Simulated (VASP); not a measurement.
# SiH14C20 in VASP: a series of runs, part 2 of 2

VASP 6.6.1. Earlier steps stand in the parts before.

**3. Single point, PBE+D3(BJ)**

Input file INCAR:

```
SYSTEM = SiH14C20
PREC = Accurate ; ENCUT = 520
EDIFF = 1E-6 ; ISMEAR = -1
SIGMA = 0.02 ; LREAL = Auto
LASPH = .TRUE. ; NELM = 100
ALGO = Fast ; ISIF = 2
LWAVE = .FALSE. ; LCHARG = .FALSE.
GGA = PE ; IVDW = 12
NBANDS = 72
```

Input file KPOINTS:

```
Automatic mesh
0
G
  2 2 1
  0 0 0
```

Input file POSCAR:

```
SiH14C20
1.0
    5.0487420000      0.0000000000      0.0000000000
    0.0000000000      5.0487420000      0.0000000000
    0.0000000000      0.0000000000     20.1355610000
H C Si
14 20 1
Direct
    0.4277897346      0.0000000000      0.0496633791
    0.0722160095      0.0000000000      0.0496633791
    0.9277954786      0.0000000000      0.0496633791
    0.5722217535      0.0000000000      0.0496633791
    0.4277897346      0.5000057440      0.0496633791
    0.0722160095      0.5000057440      0.0496633791
    0.9277954786      0.5000057440      0.0496633791
    0.5722217535      0.5000057440      0.0496633791
    0.9500782571      0.0848528208      0.2917971841
    0.2347515480      0.4373366672      0.2945088046
    0.7777581029      0.4506667205      0.2981689956
    0.5777280756      0.1563755882      0.3588775103
    0.2096165738     -0.0892103419      0.3524361700
    0.6074582540     -0.2848630411      0.2849337051
    0.2500028720      0.0000000000      0.0811847259
    0.7500086160      0.0000000000      0.0811847259
    0.2500028720      0.5000057440      0.0811847259
    0.7500086160      0.5000057440      0.0811847259
    0.2500028720      0.2500028720      0.1255092917
    0.7500086160      0.2500028720      0.1255092917
    0.2500028720      0.7500086160      0.1255092917
    0.7500086160      0.7500086160      0.1255092917
    0.0052290254      0.2698097863      0.1608745840
    0.5109787745      0.2788615461      0.1606113681
   -0.0043575211      0.7627246550      0.1596826629
    0.5047395965      0.7625265858      0.1630001767
   -0.0011091872      0.0398118977      0.2033069752
    0.4926771857      0.0364249154      0.1967464428
    0.0077445035      0.5038680923      0.2053680054
    0.5149401574      0.5107212846      0.2098228105
    0.2850611103      0.1102254780      0.2420344782
    0.7995457086      0.1196337622      0.2459628515
    0.2657097550      0.4023774635      0.2409716819
    0.7698947579      0.4273143686      0.2437677301
    0.4978467903     -0.0279475560      0.3071630336
```

Potentials or basis: VASP PAW PBE potentials, release 64 (H, C, Si).

The run is started by

```bash
$ cat potpaw_PBE.64/H/POTCAR potpaw_PBE.64/C/POTCAR potpaw_PBE.64/Si/POTCAR > POTCAR
$ mpirun -np 1 vasp_std > vasp.out
```

OUTCAR:

```text
SYSTEM = SiH14C20
   PREC = Accurate
   ENCUT = 520
   EDIFF = 1E-6
   ISMEAR = -1
   LREAL = Auto
   LASPH = .TRUE.
   NELM = 100
   ISIF = 2
   GGA = PE
   IVDW = 12
 IVDW          = 12

 ion  position               nearest neighbor table
   1  0.428  0.000  0.050-   4 0.73  15 1.10
   2  0.072  0.000  0.050-   3 0.73  15 1.10
   3  0.928  0.000  0.050-   2 0.73  16 1.10
   4  0.572  0.000  0.050-   1 0.73  16 1.10
   5  0.428  0.500  0.050-   8 0.73  17 1.10
[... 535 lines left out ...]
  -------------------------------------------------------------------------------------
  Total      88.73231     9.20970    47.15341     3.62988    -5.30105   -18.72511
  in kB     276.98884    28.74920   147.19518    11.33112   -16.54788   -58.45273
  external pressure =      150.98 kB  Pullay stress =        0.00 kB

 VOLUME and BASIS-vectors are now :
 -----------------------------------------------------------------------------
  energy-cutoff  :      520.00
  volume of cell :      513.25
      direct lattice vectors                 reciprocal lattice vectors
     5.048742000  0.000000000  0.000000000     0.198069143  0.000000000  0.000000000
     0.000000000  5.048742000  0.000000000     0.000000000  0.198069143  0.000000000
     0.000000000  0.000000000 20.135561000     0.000000000  0.000000000  0.049663379

 POSITION                                       TOTAL-FORCE (eV/Angst)
 -----------------------------------------------------------------------------------
      2.15980      0.00000      1.00000        -9.016907      0.062242      0.030275
      0.36460      0.00000      1.00000         8.998020      0.029252      0.136899
      4.68420      0.00000      1.00000        -9.052118      0.035096      0.104506
      2.88900      0.00000      1.00000         9.007585      0.024710      0.060792
      2.15980      2.52440      1.00000        -8.979308      0.110090      0.020315
      0.36460      2.52440      1.00000         8.891034      0.093843      0.065624
[... 27 lines left out ...]
      3.88700      2.15740      4.90840         0.249627     -0.703691      2.405723
      2.51350      4.90764      6.18490        -3.345508     -1.223821      2.707354
 -----------------------------------------------------------------------------------
    total drift:                                0.015385     -0.016364      0.016095

  FREE ENERGIE OF THE ION-ELECTRON SYSTEM (eV)
  ---------------------------------------------------
  free  energy   TOTEN  =      -215.0132674142 eV

  energy  without entropy=     -215.0132674141  energy(sigma->0) =     -215.01326741
```

OSZICAR:

```text
N       E                     dE             d eps       ncg     rms          rms(c)
DAV:   1     0.723670835969E+03    0.72367E+03   -0.42364E+04   576   0.113E+03
DAV:   2    -0.131750469391E+03   -0.85542E+03   -0.80213E+03   832   0.278E+02
DAV:   3    -0.223906842546E+03   -0.92156E+02   -0.91269E+02   720   0.926E+01
[... 17 lines left out ...]
RMM:  21    -0.210986249178E+03   -0.21320E-04   -0.26004E-06   606   0.271E-03    0.367E-04
RMM:  22    -0.210986254895E+03   -0.57170E-05   -0.54940E-07   547   0.157E-03    0.171E-04
RMM:  23    -0.210986256481E+03   -0.15863E-05   -0.18228E-07   463   0.102E-03    0.130E-04
RMM:  24    -0.210986257503E+03   -0.10210E-05   -0.91626E-08   414   0.794E-04    0.463E-05
RMM:  25    -0.210986257662E+03   -0.15966E-06   -0.33318E-08   373   0.692E-04
   1 F= -.21501327E+03 E0= -.21501327E+03  d E =-.261839E-10
```

Run time: 6.1 min. Hardware: 1 thread of Intel Xeon Platinum 8375C at 2.90GHz (Ice Lake), shared host; peak memory 0.54 GiB.

Results:

```
Free energy                : -215.0133 eV
Largest force              : 9.053 eV/Å
Band gap on the k mesh     : 2.23 eV, indirect (least direct gap 2.28 eV)
Dispersion energy per atom : -0.115 eV
```

Forces in eV/Å, atoms in the order of the input:
```
H   -9.017  0.062  0.030
H    8.998  0.029  0.137
H   -9.052  0.035  0.105
H    9.008  0.025  0.061
H   -8.979  0.110  0.020
H    8.891  0.094  0.066
H   -9.018  0.179 -0.024
H    8.994  0.060  0.041
H   -2.770 -0.520  0.087
H    0.350  1.272  0.059
H    0.019  1.118 -0.256
H    0.438  0.530  0.287
H    0.838 -0.427 -0.102
H   -0.578  1.052  1.439
C    0.440  0.133 -0.146
C   -0.197  0.195 -0.252
C    0.221  0.067 -0.510
C    0.171  0.021 -0.834
C    1.071  1.860 -7.210
C    1.845  1.924 -7.832
C    0.236  0.471 -5.150
C   -0.483  0.363 -5.994
C   -0.634 -0.896 -0.418
C   -0.317 -1.586  0.381
C    1.917  0.015  8.054
C   -0.709  0.337  5.063
C    5.013 -2.794 -0.521
C    2.057 -0.817  2.836
C    0.958 -0.177  0.158
C   -0.688 -1.590 -0.961
C   -2.619 -2.580 -1.080
C   -2.377 -0.156  3.464
C   -0.930  3.519  3.890
C    0.250 -0.704  2.406
Si  -3.346 -1.224  2.707
```

Caveat: the k mesh is coarse (spacing up to 0.62 Å⁻¹), so the values aren't converged.

**4. Single point, PBE+D3(BJ)**

Input file INCAR:

```
PREC = Accurate ; ENCUT = 520
EDIFF = 1E-7 ; ISMEAR = -1
SIGMA = 0.02 ; LREAL = Auto
LASPH = True ; NELM = 100
ALGO = Fast ; ISIF = 2
LWAVE = False ; LCHARG = True
GGA = PE ; IVDW = 12
LELF = True ; LVHAR = True
NBANDS = 72
```

Input file KPOINTS:

```
regular mesh
0
Gamma
  2 2 1
```

Input file POSCAR:

```
SiH14C20
1.0
    5.0487420000      0.0000000000      0.0000000000
    0.0000000000      5.0487420000      0.0000000000
    0.0000000000      0.0000000000     20.1355610000
H C Si
14 20 1
Direct
    0.4277897346      0.0000000000      0.0496633791
    0.0722160095      0.0000000000      0.0496633791
    0.9277954786      0.0000000000      0.0496633791
    0.5722217535      0.0000000000      0.0496633791
    0.4277897346      0.5000057440      0.0496633791
    0.0722160095      0.5000057440      0.0496633791
    0.9277954786      0.5000057440      0.0496633791
    0.5722217535      0.5000057440      0.0496633791
    0.7914248738      0.0529636888      0.3240634815
    0.2412680228      0.4753461357      0.3197626329
    0.7585255891      0.4265022851      0.3171106084
    0.4108746298      0.0143600129      0.4227396495
    0.1385097515     -0.3815802035      0.3928422953
    0.6232245577     -0.2304930614      0.3564042740
    0.2500028720      0.0000000000      0.0811847259
    0.7500086160      0.0000000000      0.0811847259
    0.2500028720      0.5000057440      0.0811847259
    0.7500086160      0.5000057440      0.0811847259
    0.2500028720      0.2500028720      0.1255092917
    0.7500086160      0.2500028720      0.1255092917
    0.2500028720      0.7500086160      0.1255092917
    0.7500086160      0.7500086160      0.1255092917
    0.0201634387      0.2337413954      0.1735387457
    0.5062845358      0.2444173222      0.1733500249
    0.0211141706      0.7274089268      0.1736082744
    0.5300528330      0.7305384193      0.1756444730
    0.0170537532      0.0097450018      0.2211361283
    0.5089188554     -0.0025947058      0.2227799861
    0.0303243858      0.4589063969      0.2220648335
    0.5316968068      0.4809911063      0.2270013733
    0.2886065479      0.0912108402      0.2728754366
    0.7935442136      0.0793663055      0.2644922582
    0.2846649720      0.4092504628      0.2687434435
    0.7722715877      0.3974455419      0.2622027765
    0.3495128093     -0.1745781424      0.3640375354
```

The run is started by

```bash
$ cat potpaw_PBE.64/H/POTCAR potpaw_PBE.64/C/POTCAR potpaw_PBE.64/Si/POTCAR > POTCAR
$ mpirun -np 1 vasp_std > vasp.out
```

Wall time 7.7 min (1 thread of Intel Xeon Platinum 8375C at 2.90GHz (Ice Lake), shared host); peak memory 0.55 GiB.

Results (log left out):

| Item | Value |
| --- | --- |
| Free energy | -219.4034 eV |
| Largest force | 8.958 eV/Å |
| Band gap on the k mesh | 1.44 eV, indirect (least direct gap 1.49 eV) |
| Dispersion energy per atom | -0.103 eV |

Forces on the atoms (eV/Å):
```
H   -8.957 -0.093  0.049
H    8.868 -0.050  0.134
H   -8.920 -0.083  0.091
H    8.833 -0.061  0.117
H   -8.947 -0.049  0.067
H    8.877 -0.009  0.057
H   -8.903  0.025  0.069
H    8.827 -0.064  0.097
H    0.281 -0.903 -2.832
H    0.438  0.156 -0.659
H    0.564  1.275 -0.809
H   -0.653 -0.071 -0.339
H    0.900  1.135 -0.428
H    0.849 -1.340 -0.301
C    0.343 -0.041  1.742
C    0.011  0.096  1.865
C    0.008  0.039  1.448
C    0.089 -0.111  1.560
C    1.447 -0.617  0.331
C    0.726 -0.600  0.821
C    1.844 -1.592  0.986
C    2.206 -1.357  1.220
C   -1.068  1.140 -2.218
C    0.377 -0.398 -0.825
C   -0.998  2.117  2.245
C   -3.429  2.396  2.288
C    1.988 -2.014  0.586
C    2.735  2.021 -0.106
C   -0.776  2.399 -0.444
C   -1.792 -1.162 -3.655
C   -0.977 -3.618 -2.592
C   -3.846 -0.159  0.063
C   -1.319 -0.951 -1.949
C    2.178 -0.385  0.871
Si  -1.805  2.929  0.449
```

Levels at points of the mesh, in eV from the valence-band top:
```tsv
k point	band 47	band 48	band 49	band 50	band 51	band 52
(0.00, 0.00, 0.00)	-1.42	-0.86	-0.05	1.44	1.65	2.50
(0.50, 0.00, 0.00)	-2.59	-2.11	-1.92	1.83	2.71	2.79
(0.00, 0.50, 0.00)	-1.58	-0.25	0.00	1.59	2.48	2.62
(0.50, 0.50, 0.00)	-3.07	-2.68	-2.37	1.57	2.13	3.17
```

Caveat: the k mesh is coarse (spacing up to 0.62 Å⁻¹), so the values aren't converged.
